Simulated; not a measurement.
Structure optimisation: iridium, dhcp

Level of theory: DFT, RPBE, plane waves (420 eV) with PAW, scalar-relativistic. (PAW data from PBE, frozen cores regenerated.)

k-point mesh 13×13×4, Fermi-Dirac smearing 0.1 eV, no spin polarisation. Cell and atoms relax.

Starting structure:

```cif
data_structure
_symmetry_space_group_name_H-M 'P 1'
_symmetry_Int_Tables_number 1
_cell_length_a 2.7149
_cell_length_b 2.7149
_cell_length_c 8.8667
_cell_angle_alpha 90.000
_cell_angle_beta 90.000
_cell_angle_gamma 120.000
_cell_volume 56.60
loop_
_atom_site_label
_atom_site_type_symbol
_atom_site_fract_x
_atom_site_fract_y
_atom_site_fract_z
_atom_site_occupancy
Ir1 Ir 0.00000 0.00000 0.00000 1
Ir2 Ir 0.00000 0.00000 0.50000 1
Ir3 Ir 0.33333 0.66667 0.25000 1
Ir4 Ir 0.66667 0.33333 0.75000 1
```

Task: What cell does the relaxation end in?

Result: P6_3/mmc with a = 2.750 Å, c = 8.985 Å (c/a = 3.267); 14.72 Å³ per atom against 14.15 at the start (4.0 %).

Task: How much energy does the relaxation gain?

Result: 24.4 meV per atom.

Cost: the RPBE relaxation behind this (4 atoms in its input) needed 20 s on 2 threads (processor not recorded). The program was a development build.
